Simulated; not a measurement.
# A single-point run on YInO3

The system is YInO3, a known structure type filled with other elements, at an estimated volume. Wanted, at the geometry given: whether it is a metal or has a gap, how the charge is shared and how far the cell is from equilibrium.

Program: an electronic-structure code. Level of theory: DFT, PBE, no spin polarisation, plane waves, PAW. These are calculated values, not measurements.

## (1) The cell

The structure is hexagonal, space group P6_3/mmc (No. 194). Conventional cell: a = 3.931 Å, b = 3.931 Å, c = 11.239 Å, α = 90.00°, β = 90.00°, γ = 120.00°. Y (site symmetry -3m) is surrounded by 6 O at 2.43 Å. In (site symmetry -6m2) has 5 O at 1.94 to 2.27 Å as nearest neighbours. Around O (site symmetry -6m2) lie 3 In at 2.27 Å. Around O (site symmetry 3m) lie 1 In at 1.94 Å and 3 Y at 2.43 Å.

The coordinates stand in the input below.

The run starts from a saved solution of this cell (checkpoint.read), perhaps found on another mesh.

## (2) The run

input.yaml reads:

```yaml
crystal:
  lattice:
    - [1.965703, 3.404694, 0.0]
    - [-1.965703, 3.404694, 0.0]
    - [0.0, 0.0, 11.238693]
  atoms:
    - { symbol: "Y", position: [0.0, 0.0, 0.0] }
    - { symbol: "Y", position: [0.0, 0.0, 0.5] }
    - { symbol: In, position: [0.3333, 0.3334, 0.25] }
    - { symbol: In, position: [0.6666, 0.6667, 0.75] }
    - { symbol: O, position: [0.0, 0.0, 0.25] }
    - { symbol: O, position: [0.0, 0.0, 0.75] }
    - { symbol: O, position: [0.3333, 0.3334, 0.077] }
    - { symbol: O, position: [0.6666, 0.6667, 0.577] }
    - { symbol: O, position: [0.3333, 0.3334, 0.423] }
    - { symbol: O, position: [0.6667, 0.6667, 0.923] }
  symmetry: { tolerance: 0.0003 }
kpoints:
  mp_grid: { grid: [8, 8, 3], shift: [0, 0, 0] }
  band_path:
    path:
      - [0.0, 0.0, 0.0]
      - [0.49999994, -2.5e-07, 0.0]
      - [0.66666641, 0.33333295, 0.0]
      - [0.0, 0.0, 0.0]
      - [0.0, 0.0, 0.5]
      - [0.49999994, -2.5e-07, 0.5]
      - [0.66666641, 0.33333295, 0.5]
      - [0.0, 0.0, 0.5]
      - [0.49999994, -2.5e-07, 0.5]
      - [0.49999994, -2.5e-07, 0.0]
      - [0.66666641, 0.33333295, 0.5]
    npoints: 6
magnetization:
  spin_polarized: false
scf:
  occupations: { method: fermi_dirac }
  lower_state_search: "off"
  max_iter: 200
hamiltonian:
  pseudopotentials: { kind: paw }
  xc: pbe
basis:
  ecutwfc: 420
  fft_grid_basis: typed
output:
  forces: true
  stress: true
  eigenvalues: true
  bader: true
  populations: true
  elf: true
  write_potential: true
  volumetric_format: npy
  dos:
    e_range: [-12, 8]
    de: 0.05
    projected: { site_lists: { In: [In], O: [O], "Y": ["Y"] } }
checkpoint:
  read: saved_state
```

Output:

```text
Warning: the atoms were moved onto the symmetric positions of the space group found under crystal.symmetry.tolerance 3.0e-4 (fractional; no operation is sought that the atoms, as they stand in a round, miss by more than twice it, and no atom is moved by as much as it), and the run uses the moved positions. Before a round's move an operation carried an atom to 4.32e-4 Å from where it should land, the largest such distance. Atom 2 (counting from 0) moved farthest, by 2.27e-4 Å; the longest move in fractions of the cell, of whichever atom, is 0.24 of the tolerance, in 1 round. To run the atoms as typed, lower crystal.symmetry.tolerance until the operations that they miss are no longer found, or set crystal.symmetry.detect: false (a key that needs symmetry detection or time reversal refuses this as the deck is read). The positions used, in the order of the run's atom list: position: [1.5172054151219028e-17, -1.4799359654427136e-17, 0.0]; position: [1.5172054151219028e-17, -1.4799359654427136e-17, 0.5]; position: [0.3333333333333333, 0.3333333333333333, 0.25]; position: [0.6666666666666666, 0.6666666666666667, 0.75]; position: [1.5172054151219028e-17, -1.4799359654427136e-17, 0.25]; position: [1.5172054151219028e-17, -1.4799359654427136e-17, 0.75]; position: [0.3333333333333333, 0.3333333333333333, 0.077]; position: [0.6666666666666666, 0.6666666666666667, 0.577]; position: [0.3333333333333333, 0.3333333333333333, 0.423]; position: [0.6666666666666666, 0.6666666666666667, 0.923]; The lattice was moved too: crystal.lattice misses the space group found at crystal.symmetry.tolerance 3.0e-4 in a digit that the deck types, which is why this is a warning: making the lattice exact moves one of its numbers by a whole unit of that number's last typed decimal, or more. The operation that it misses by the most changes a squared length by the fraction 1.76e-6. The run uses the lattice that is a stretch of the typed one, with no rotation, onto the one that keeps every operation to a double's rounding (on a very oblique basis the stretch itself rounds by more); the deck's lattice vector that moved farthest moved by 2.00e-6 Å. To run the lattice as typed, set crystal.symmetry.tolerance under 1.76e-6, the least fraction by which an operation that the lattice misses changes a squared length (the same key also sets how far an atom may lie from its image, so lowering it can lose operations that the atoms keep only within it), or set crystal.symmetry.detect: false, as for the atoms. crystal.lattice made exact, in Å and degrees: [[1.9657019987044069, 3.404695734295724, 0.0], [-1.9657019987044069, 3.404695734295724, 0.0], [0.0, 0.0, 11.238693]]. Pasted over the deck's crystal.lattice, beside positions in fractional coordinates, it runs the same cell (given as lengths and angles, that cell in the form's own orientation, a rigid turn of the misfit's size from the one run here, for which a checkpoint.post_process_only pass over this run's state can be refused: where this run relaxes nothing, give such a pass this deck's own crystal.lattice, as typed; behind a relaxation, as crystal.lattice, the state's own cell, identity.cell in its checkpoint.json), and a matrix so pasted ends this notice, except on a very skew basis of the lattice, where the rounding of the pasted numbers themselves can read as a misfit: the cell is then moved again, and that move is told again. The lattice as run is in this notice's lattice.as_run_ang field (Run.prep()["deck_notices"] in Python, the deck_notice line of an events file, deck_notices of dft run --dry-run=json, or deck_notices in record.json in the deck's checkpoint.write directory).
Warning: checkpoint.read: basis.xc_grid differs: saved 1, current 2 (points along each axis for each point of the dense box; where the key is left out runs that use forces, runs that use the stress, dielectric runs by a finite field, finite-displacement phonons, runs of phonons.displacement_patterns under a GGA or a meta-GGA, phonons by method: dfpt, dielectric runs by the response, runs on support functions, runs on PAW files under a meta-GGA or a hybrid on one, runs at kind: all_electron or under a hybrid on a GGA, runs under a text's formulas of a gradient, and runs on PAW files that evaluate rPW86 or Becke's exchange or LYP's correlation can take a finer level, which can go by the root key accuracy; a number is taken as typed: the saved number, typed, holds this deck to the state's level, where the deck is accepted there); the SCF iterates at this deck's level from the saved density; a trajectory continued from that state goes on on another energy surface; basis.xc_grid: 1, typed and accepted, keeps it on the saved one
Warning: RAYON_NUM_THREADS=1 ignored (pool sized by the plan → 1); use --threads N
Engine: dft, x86_64-unknown-linux-gnu
Pseudopotentials: kind: paw
Pseudopotential: Y, paw, valence charge 11, recommended cutoff 420 eV (normal), Y.paw
Pseudopotential: In, paw, valence charge 13, recommended cutoff 420 eV (normal), In.paw
Pseudopotential: O, paw, valence charge 6, recommended cutoff 420 eV (normal), O.paw
Functional definition: PBE
  parameter kappa = 0.804
  parameter beta = 0.06672455060314922
  exchange = pbe_x(kappa = kappa, mu = beta*pi^2/3)
  correlation = pbe_c(beta = beta)
Crystal: 10 atoms, lattice volume = 150.433 Å³
Basis set: ecut = 420 eV, 2953 PW (Γ), exchange–correlation on 54×54×160 points (8 copies of the dense FFT grid, shifted against one another)
Bands: 52, of which v1, the nominal top of the filled ones, is band 42 counted from 1 (41 counted from 0)
Symmetry: 24 space group operations
Space group: P63/mmc (ITA 194), of the structure as read, at distance tolerance 1.6e-3 Å
k-points: 20 of 192
Non-local potential: Y, projectors of the file, l = 0: 3, l = 1: 2, l = 2: 2, l = 3: 1
Non-local potential: In, projectors of the file, l = 0: 2, l = 1: 2, l = 2: 2, l = 3: 2
Non-local potential: O, projectors of the file, l = 0: 2, l = 1: 2, l = 2: 1
PAW form: soft (Blöchl's): semilocal exchange-correlation on the pseudo side does not see the compensation charge
PAW one-centre angular grid: Y, 590 points (default); XC on 64 Gauss nodes
PAW one-centre angular grid: In, 590 points (default); XC on 64 Gauss nodes
PAW one-centre angular grid: O, 110 points (default); XC on 64 Gauss nodes
Initial density: read from a saved state, or passed on in memory by an earlier SCF of this step, an earlier step, the calling program or the single point that the run made first
Initial wavefunctions: pseudopotential atomic-orbital guess
Functional: x = pbe(κ = 0.804, μ = 0.2195149727645171), c = pbe(β = 0.06672455060314922)
iter 1 solved again at ethr=7.03e-8 eV; its pass at ethr=3.10e-3 eV (dr2=5.91e-5 eV) is discarded
SCF iter   1: F=—  HF=-22306.981800 eV  |F-HF|=—  |Δ(HF+E_count)|=         —  Δρ=4.91e-4  dr2=8.02e-5  ethr=7.03e-8  ⟨swp⟩=3.4  Hψ=6620  notcnv=0
preconditioner: auto → Resta (q_TF=auto, 2.476 Å⁻¹)  ε∞=4.2  [insulator: Δε(μ)=2.326 eV  Ē_g=15.217 eV  σ=0.100 eV  W_gap=1.00  n_scr=38 (ndim 8)  ℏωp=27.1 eV  f_vac=0.065  D(μ)=0.00/eV (n_scr^D=0)  ε∞_Penn≈4.2]
SCF iter   2: F=—  HF=-22306.981964 eV  |F-HF|=—  |Δ(HF+E_count)|=   1.64e-4  Δρ=2.43e-4  dr2=1.46e-5  ethr=7.03e-8  ⟨swp⟩=2.0  Hψ=1720  notcnv=0
SCF iter   3: F=—  HF=-22306.982217 eV  |F-HF|=—  |Δ(HF+E_count)|=   2.53e-4  Δρ=9.93e-5  dr2=4.17e-6  ethr=1.74e-8  ⟨swp⟩=2.0  Hψ=1406  notcnv=0
SCF iter   4: F=—  HF=-22306.982264 eV  |F-HF|=—  |Δ(HF+E_count)|=   4.68e-5  Δρ=2.23e-5  dr2=7.13e-7  ethr=4.96e-9  ⟨swp⟩=2.6  Hψ=1724  notcnv=0
SCF iter   5: F=—  HF=-22306.982264 eV  |F-HF|=—  |Δ(HF+E_count)|=   5.56e-8  Δρ=1.06e-5  dr2=1.31e-7  ethr=8.49e-10  ⟨swp⟩=2.0  Hψ=1660  notcnv=0
SCF iter   6: F=-22306.982264 eV  HF=-22306.982264 eV  |F-HF|=4.34e-8  |Δ(HF+E_count)|=   2.28e-7  Δρ=3.38e-6  dr2=1.85e-8  ethr=1.19e-10  ⟨swp⟩=9.8  Hψ=6135  notcnv=0
SCF 1 converged in 6 iterations: F = -22306.982264 eV  dr2 = 1.85e-8
NSCF: frozen V_eff on 61 k-points
SCF converged after 6 iterations
Free energy (F): -22306.982264 eV
Harris-Foulkes:  -22306.982264 eV  (|F-HF|=4.34e-8)
Internal energy: -22306.982261 eV  (E = F + TS)
E sigma→0 (E₀):  -22306.982263 eV
Entropy (-TS):   -0.000003 eV (-0.000 meV/atom)
Fermi energy:    9.192310 eV
--- Per-component energies (eV) ---
  E_band       = -266.930465
  E_kinetic    = 2144.534299
  E_local      = -5523.549864  (includes V_loc(G=0)·N_el)
  E_nonlocal   = 1127.938362
  E_hartree    = 2042.720113
  E_xc         = -1219.493583
  E_vxc        = -1161.433829  (∫ρ·V_xc dr)
  E_paw        = -14917.181242  (= ΣΔE_a)
  E_vpaw       = -939.877927  (= ΣTr[D̂ρ^β])
  E_aug_tail   = 0.014550  (compensation charges beyond the density's cutoff)
  E_ewald      = -5961.964898
  E_smearing   = -0.000003  (= −TS)
  E_closure    = -0.000000  (closes the sum)
  Σ components = -22306.982264   (vs F -22306.982264, Δ=0.00e0)
--- Forces (eV/Å), atoms counted from 1 ---
  atom   1  Y      0.00000000     0.00000000     0.00000000
  atom   2  Y      0.00000000     0.00000000     0.00000000
  atom   3  In     0.00000000     0.00000000     0.00000000
  atom   4  In     0.00000000    -0.00000000     0.00000000
  atom   5  O      0.00000000     0.00000000     0.00000000
  atom   6  O      0.00000000     0.00000000     0.00000000
  atom   7  O      0.00000000     0.00000000    -2.33391641
  atom   8  O      0.00000000     0.00000000    -2.33391641
  atom   9  O      0.00000000     0.00000000     2.33391641
  atom  10  O      0.00000000     0.00000000     2.33391641
  max |Σ_I F_I| component: 6.94e-17 eV/Å
--- Stress (GPa, compression-positive) ---
       -9.968095      -0.000000       0.000000
        0.000000      -9.968095       0.000000
        0.000000       0.000000      13.574540
  P = ⅓ Tr σ = -2.1205 GPa (-21.205 kbar)
--- Band table (eV; the first three rows and the last of 20) ---
  k-point 0: bands = ["-33.0553", "-33.0552", "-13.2396", "-13.1961", "-12.8731", "-12.8731", "-12.8730", "-12.8730", "-9.5680", "-8.9277", "-8.8589", "-8.3920", "-8.3386", "-8.0790", "-4.5799", "-4.5799", "-4.5789", "-4.5789", "-4.3932", "-4.3932", "-4.3851", "-4.3851", "-3.7157", "-3.4120", "4.1946", "4.3470", "4.7909", "4.7909", "4.9461", "5.1331", "5.1843", "5.1843", "6.2253", "6.2253", "6.4392", "6.8100", "6.8100", "7.1694", "7.1694", "7.2392", "7.3039", "7.3039", "10.1346", "11.6660", "12.8900", "12.8900", "13.1226", "13.1226", "13.6717", "14.1603", "15.0739", "16.0208"]
[... 3 lines left out ...]
--- Löwdin populations: 10 sites ---
  site symbol       q [e]
     0      Y      9.6471
     1      Y      9.6471
     2     In     11.9237
     3     In     11.9237
     4      O      6.7860
     5      O      6.7860
     6      O      6.7449
     7      O      6.7449
     8      O      6.7449
     9      O      6.7449
  spilling = 0.003653 (of n_electrons = 84.000000)
--- Bader charges: 10 sites ---
  site symbol  charge [e]  shift [e]
     0      Y      2.2424     0.0002
     1      Y      2.2424     0.0002
     2     In      1.7723     0.0043
     3     In      1.7723     0.0043
     4      O     -1.3374     0.0008
     5      O     -1.3374     0.0008
     6      O     -1.3387     0.0025
     7      O     -1.3387     0.0025
     8      O     -1.3387     0.0025
     9      O     -1.3387     0.0025
  estimated error of the sums over rays = 4.4e-4 e
```

It took 68 s on 1 thread, shared host; peak memory 0.69 GiB.

## (3) Forces on the atoms, stress on the cell

Sizes of the largest forces and where they point against the nearest neighbour:

| atom | force (eV/Å) | nearest | distance (Å) | direction |
| --- | --- | --- | --- | --- |
| O7 | 2.334 | In3 | 1.94 | away from it |
| O8 | 2.334 | In4 | 1.94 | away from it |
| O9 | 2.334 | In3 | 1.94 | away from it |
| O10 | 2.334 | In4 | 1.94 | away from it |

Principal stresses (compression positive): -9.97, -9.97, 13.57 GPa; their mean, the pressure, is -2.12 GPa.

## (4) Band structure

From bands.tsv, levels at the corners of the path, in eV from the valence-band top on the mesh:

| point | band 40 | band 41 | band 42 | band 43 | band 44 | band 45 |
| --- | --- | --- | --- | --- | --- | --- |
| Γ | -0.57 | -0.50 | -0.50 | 2.33 | 3.86 | 5.08 |
| M | -0.60 | -0.48 | -0.03 | 4.31 | 4.78 | 5.25 |
| K | -0.17 | -0.13 | -0.13 | 5.05 | 5.16 | 5.16 |
| Γ | -0.57 | -0.50 | -0.50 | 2.33 | 3.86 | 5.08 |
| A | -0.56 | -0.56 | -0.56 | 3.02 | 3.02 | 5.20 |
| L | -0.89 | -0.11 | -0.11 | 4.51 | 4.51 | 5.59 |
| H | -0.51 | -0.13 | -0.13 | 5.21 | 5.21 | 5.34 |
| A | -0.56 | -0.56 | -0.56 | 3.02 | 3.02 | 5.20 |
| L | -0.89 | -0.11 | -0.11 | 4.51 | 4.51 | 5.59 |
| M | -0.60 | -0.48 | -0.03 | 4.31 | 4.78 | 5.25 |
| H | -0.51 | -0.13 | -0.13 | 5.21 | 5.21 | 5.34 |

The same bands between the corners:

```
distance (1/Å)  band 42  band 43
          0.00    -0.50     2.33
          0.31    -0.47     3.08
          0.62    -0.09     4.23
          0.92    -0.03     4.31
          1.10    -0.04     4.46
          1.28    -0.09     4.79
          1.46    -0.13     5.05
          1.81     0.01     4.59
          2.17    -0.36     3.28
          2.52    -0.50     2.33
          2.61    -0.51     2.42
          2.71    -0.53     2.67
          2.80    -0.56     3.02
          3.11    -0.48     3.46
          3.42    -0.27     4.40
          3.72    -0.11     4.51
          3.90    -0.07     4.66
          4.08    -0.07     4.99
          4.26    -0.13     5.21
          4.61    -0.11     4.83
          4.97    -0.48     3.60
          5.32    -0.56     3.02
          5.63    -0.48     3.46
          5.94    -0.27     4.40
          6.24    -0.11     4.51
          6.34    -0.06     4.41
          6.43    -0.03     4.34
          6.52    -0.03     4.31
          6.72    -0.04     4.49
          6.92    -0.08     4.90
          7.13    -0.13     5.21
```

## (5) Density of states

Counts of states in windows (eV from the Fermi level; tetrahedra), total and projected:

| from | to | total | In s | In p | O p | Y d |
| --- | --- | --- | --- | --- | --- | --- |
| -5.5 | -5.0 | 0.79 | 0.17 | 0.01 | 0.48 | 0.06 |
| -5.0 | -4.5 | 2.59 | 0.06 | 0.26 | 1.88 | 0.28 |
| -4.5 | -4.0 | 4.42 | 0.04 | 0.38 | 3.42 | 0.45 |
| -4.0 | -3.5 | 4.72 | 0.04 | 0.24 | 3.79 | 0.31 |
| -3.5 | -3.0 | 3.69 | 0.02 | 0.17 | 3.02 | 0.27 |
| -3.0 | -2.5 | 4.63 | 0.01 | 0.14 | 4.05 | 0.23 |
| -2.5 | -2.0 | 6.55 | 0.01 | 0.11 | 5.95 | 0.30 |
| -2.0 | -1.5 | 4.11 | 0.00 | 0.04 | 3.81 | 0.11 |
| -1.5 | -1.0 | 1.44 | 0.00 | 0.01 | 1.34 | 0.02 |
| -1.0 | -0.5 | 0.00 | 0.00 | 0.00 | 0.00 | 0.00 |
| -0.5 | 0.0 | 0.00 | 0.00 | 0.00 | 0.00 | 0.00 |
| 0.0 | 0.5 | 0.00 | 0.00 | 0.00 | 0.00 | 0.00 |
| 0.5 | 1.0 | 0.00 | 0.00 | 0.00 | 0.00 | 0.00 |
| 1.0 | 1.5 | 0.06 | 0.02 | 0.00 | 0.01 | 0.00 |
| 1.5 | 2.0 | 0.18 | 0.05 | 0.02 | 0.04 | 0.00 |
| 2.0 | 2.5 | 0.46 | 0.13 | 0.08 | 0.12 | 0.01 |
| 2.5 | 3.0 | 0.79 | 0.16 | 0.20 | 0.19 | 0.08 |
| 3.0 | 3.5 | 1.81 | 0.20 | 0.32 | 0.30 | 0.80 |

On the mesh the valence top lies at -1.38 eV and the conduction bottom at 0.94 eV on this scale.

## (6) Charges

By element, from the tables in the log (a charge is positive for electrons lost): Löwdin charges also hold the electrons that the projection spills.

| element | atoms | Bader charge (e) | Bader volume (Å³) | Löwdin charge (e) |
| --- | --- | --- | --- | --- |
| Y | 2 | +2.24 | 13.7 | +1.35 |
| In | 2 | +1.77 | 14.7 | +1.08 |
| O | 6 | -1.34 | 15.2 to 16.4 | -0.79 to -0.75 |

The Löwdin projection spills 0.4 % of the electrons and depends on the orbitals chosen; where it disagrees with Bader's partition, neither is an observable.

## (7) Fields in real space

Maps in the plane spanned by a and b at height 0.750 along c (axes of the input's cell), one cell: a runs left to right (12 points from zero), b bottom to top (12 points), 60° apart. These are the smooth PAW fields, not the true ones near the nuclei.

Valence density. Values in e/Å³, 12 rows by 12 columns:
```
 5.33  5.33  2.26  0.64  0.34  0.50  0.88  0.88  0.50  0.34  0.64  2.26
 1.47  2.18  1.47  0.64  0.41  0.88  2.59  3.83  2.59  0.88  0.41  0.64
 0.39  0.55  0.55  0.39  0.34  0.88  3.81  8.55  8.55  3.81  0.88  0.34
 0.20  0.18  0.19  0.18  0.20  0.50  2.59  8.55 13.20  8.55  2.59  0.50
 0.21  0.09  0.08  0.08  0.09  0.21  0.88  3.83  8.55  8.55  3.83  0.88
 0.24  0.08  0.04  0.04  0.04  0.08  0.24  0.88  2.59  3.81  2.59  0.88
 0.21  0.08  0.04  0.02  0.02  0.04  0.08  0.21  0.50  0.88  0.88  0.50
 0.20  0.09  0.04  0.02  0.02  0.02  0.04  0.09  0.20  0.34  0.41  0.34
 0.39  0.18  0.08  0.04  0.02  0.02  0.04  0.08  0.18  0.39  0.64  0.64
 1.47  0.55  0.19  0.08  0.04  0.04  0.04  0.08  0.19  0.55  1.47  2.26
 5.33  2.18  0.55  0.18  0.09  0.08  0.08  0.09  0.18  0.55  2.18  5.33
 7.62  5.33  1.47  0.39  0.20  0.21  0.24  0.21  0.20  0.39  1.47  5.33
```

ELF. Values, 12 rows by 12 columns:
```
0.65 0.65 0.82 0.62 0.14 0.21 0.29 0.29 0.20 0.14 0.62 0.82
0.81 0.81 0.81 0.62 0.14 0.21 0.18 0.11 0.18 0.21 0.14 0.62
0.51 0.71 0.71 0.51 0.14 0.21 0.11 0.00 0.00 0.11 0.21 0.14
0.14 0.33 0.44 0.33 0.14 0.20 0.18 0.00 0.00 0.00 0.18 0.20
0.15 0.11 0.16 0.16 0.11 0.15 0.29 0.11 0.00 0.00 0.11 0.29
0.20 0.11 0.06 0.06 0.06 0.11 0.20 0.29 0.18 0.11 0.18 0.29
0.15 0.11 0.05 0.02 0.02 0.05 0.11 0.15 0.20 0.21 0.21 0.21
0.14 0.11 0.06 0.02 0.01 0.02 0.06 0.11 0.14 0.14 0.14 0.14
0.51 0.33 0.16 0.06 0.02 0.02 0.06 0.16 0.33 0.51 0.62 0.62
0.81 0.71 0.44 0.16 0.06 0.05 0.06 0.16 0.44 0.71 0.81 0.82
0.65 0.81 0.71 0.33 0.11 0.11 0.11 0.11 0.33 0.71 0.81 0.65
0.25 0.65 0.81 0.51 0.14 0.15 0.20 0.15 0.14 0.51 0.81 0.65
```

Atoms within 0.2 Å of the plane, in fractions of a and b: In at (0.67, 0.67), O at (0.00, 0.00).

At the density minimum on some short contacts:

| contact | length (Å) | minimum at (fraction) | density (e/Å³) | ELF |
| --- | --- | --- | --- | --- |
| In3–O7 | 1.944 | deep in a PAW sphere | – | – |
| Y1–O7 | 2.429 | 0.53 | 0.308 | 0.15 |

## (8) Results

```
                                      quantity                         value
                                 largest force               2.334 eV/Å on O
                                      pressure                      -2.1 GPa
formation energy (elements from separate runs)                 -2.41 eV/atom
                           gap (mesh and path)             2.32 eV, indirect
                              least direct gap                       2.83 eV
                                 Bader charges  Y +2.24, In +1.77, O -1.34 e
```

There is a gap of 2.32 eV, with the least direct gap at 2.83 eV; within 0.7 eV of the edges the states project mainly on O p (93 %) below and In s (29 %), O p (22 %) and O s (18 %) above. A semilocal functional usually gives too small a gap. Forces reach 2.3 eV/Å, so the geometry is far from rest and the levels are not those of the relaxed cell. The atoms are not at rest: the largest force, 2.33 eV/Å, acts on O. Set against separate runs on the elements (Y hcp, In body-centred tetragonal, O2 molecule), it forms at -2.41 eV per atom, a bound cell by that test. At -2.1 GPa the cell is stretched and would shrink, and unequal principal stresses would change its shape.
